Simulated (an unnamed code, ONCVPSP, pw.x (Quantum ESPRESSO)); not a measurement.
## tantalum (Ta): does the ONCV potential hold in the solid?

- Element: tantalum (Ta)
- Generator: ONCVPSP 4.0.1.1 (patched build)
- Type: optimised norm-conserving Vanderbilt (ONCV)
- Functional: PBE
- Relativity: scalar-relativistic
- Frozen core: [Kr] 4d10 4f14
- Valence charge: 13
- Reference configuration: 5s2 5p6 5d3 6s2
- Partial waves: 5s+6s: rc 1.55 bohr, ncon 4, nbas 7, qcut 6 1/bohr, 2 projectors; 5p: rc 2.15 bohr, ncon 3, nbas 7, qcut 6.1 1/bohr, 2 projectors, debl 1.6 Ha; 5d: rc 2.20 bohr, ncon 4, nbas 9, qcut 6.1 1/bohr, 2 projectors, debl 1.1 Ha
- Local potential: polynomial inside 1.05 bohr (lpopt 4, dvloc0 0 Ha)
- Core correction: polynomial model core, fcfact 0.25

Atomic tests: cutoffs needed: 19 Ha and 48 Ha (the cutoffs (Ha) at which the residual kinetic energy of the hardest occupied pseudo-wave falls to 1 and 0.1 mHa per electron); ghost test: no bound ghost flagged; GHOST(+) flagged for s at 170.1 eV; largest excitation error: -40 meV (all-electron minus pseudo) for 5s2 5p6 5d2 6s0, out of 4 test configurations.

Crystal test: sc Ta in pw.x 7.5, no spin, 12³ k-points, Fermi–Dirac smearing 0.01 Ry, cutoffs 115/460 Ry. The reference is all-electron LAPW (unnamed code) with the same functional, mesh and smearing; V0 and B0 come from Birch–Murnaghan fits to the pressures at five volumes. Errors are pseudo minus all-electron; Δ is the rms difference of the E(V) curves that follow from these fits, minima aligned, over ±6 % about the mean V0. Mesh and smearing are coarse, so the numbers serve the comparison and aren't converged zero-temperature values; the lattice is a test structure that the element need not adopt.

All-electron: a0 = 2.742 Å (V0 = 20.63 Å³/atom), B0 = 143.1 GPa.

Q: How far does the potential miss the all-electron equation of state?

A: mean pressure error (GPa): -1.98; a0 (Å): 2.730; a0 error (%): -0.44; B0 error (%): -0.7; Δ (meV/atom): 8.6.

```json
{"V (Å³/atom)": "19.357", "P all-electron (GPa)": "10.29", "P pseudo (GPa)": "7.84"}
{"V (Å³/atom)": "19.867", "P all-electron (GPa)": "5.78", "P pseudo (GPa)": "3.60"}
{"V (Å³/atom)": "20.376", "P all-electron (GPa)": "1.79", "P pseudo (GPa)": "-0.16"}
{"V (Å³/atom)": "20.885", "P all-electron (GPa)": "-1.75", "P pseudo (GPa)": "-3.50"}
{"V (Å³/atom)": "21.395", "P all-electron (GPa)": "-4.87", "P pseudo (GPa)": "-6.45"}
```

Q: At the middle volume, how do free energy and pressure move when the wave cutoff is lowered (ecutrho kept at four times it)?

A:

| cutoff (Ry) | shift of F (meV/atom) | shift of P (GPa) |
| --- | --- | --- |
| 52 | +35.2 | -0.39 |
| 69 | +19.3 | +0.01 |
| 92 | +8.8 | -0.30 |

Input at the middle volume:

```
&control
  calculation='scf', prefix='x', pseudo_dir='./', outdir='./tmp', tstress=.true., disk_io='none'
/
&system
  ibrav=0, nat=1, ntyp=1, ecutwfc=115, ecutrho=460, nbnd=14,
  occupations='smearing', smearing='fd', degauss=0.01
/
&electrons
  conv_thr=1e-09, mixing_beta=0.4, electron_maxstep=70
/
ATOMIC_SPECIES
Ta 1.0 Ta.UPF
CELL_PARAMETERS angstrom
  2.73132247 0.00000000 0.00000000
  0.00000000 2.73132247 0.00000000
  0.00000000 0.00000000 2.73132247
ATOMIC_POSITIONS crystal
Ta 0.0000 0.0000 0.0000
K_POINTS automatic
12 12 12 0 0 0
```

```bash
pw.x < Ta.scf.in > Ta.scf.out
```

Lines of the output:

```
Message from routine setup:
     using ibrav=0 with symmetry is DISCOURAGED, use correct ibrav instead
     lattice parameter (alat)  =       5.1615  a.u.
     unit-cell volume          =     137.5041 (a.u.)^3
     number of electrons       =        13.00
     number of Kohn-Sham states=           14
     kinetic-energy cutoff     =     115.0000  Ry
     charge density cutoff     =     460.0000  Ry
     scf convergence threshold =      1.0E-09
     Exchange-correlation= PBE
     number of k points=    84  Fermi-Dirac smearing, width (Ry)=  0.0100
     iteration #  1     ecut=   115.00 Ry     beta= 0.40
     total energy              =    -128.83756815 Ry
     estimated scf accuracy    <       0.01559029 Ry
     iteration #  2     ecut=   115.00 Ry     beta= 0.40
     total energy              =    -128.83808686 Ry
     estimated scf accuracy    <       0.00343632 Ry
     iteration #  3     ecut=   115.00 Ry     beta= 0.40
     total energy              =    -128.83834686 Ry
     estimated scf accuracy    <       0.00033647 Ry
     iteration #  4     ecut=   115.00 Ry     beta= 0.40
     total energy              =    -128.83836214 Ry
     estimated scf accuracy    <       0.00000139 Ry
     iteration #  5     ecut=   115.00 Ry     beta= 0.40
     total energy              =    -128.83836331 Ry
     estimated scf accuracy    <       0.00000026 Ry
     iteration #  6     ecut=   115.00 Ry     beta= 0.40
     total energy              =    -128.83836336 Ry
     estimated scf accuracy    <       0.00000005 Ry
     iteration #  7     ecut=   115.00 Ry     beta= 0.40
     total energy              =    -128.83836336 Ry
     estimated scf accuracy    <          2.5E-09 Ry
     iteration #  8     ecut=   115.00 Ry     beta= 0.40
     the Fermi energy is    15.9356 ev
!    total energy              =    -128.83836336 Ry
     estimated scf accuracy    <          2.4E-12 Ry
     smearing contrib. (-TS)   =      -0.00377673 Ry
     The total energy is F=E-TS. E is the sum of the following terms:
     one-electron contribution =     -26.14322561 Ry
     hartree contribution      =      18.07064675 Ry
     xc contribution           =     -27.86114822 Ry
     ewald contribution        =     -92.90085955 Ry
     convergence has been achieved in   8 iterations
          total   stress  (Ry/bohr**3)                   (kbar)     P=       -1.65
     Message from routine punch:
     Nothing written, as per user request (disk_io='none')
```

The run at the middle volume (84 k-points, 8 iterations) took about 60 s on one core of a shared host (Neoverse-N1, 64 threads, 124 GiB, load 57).
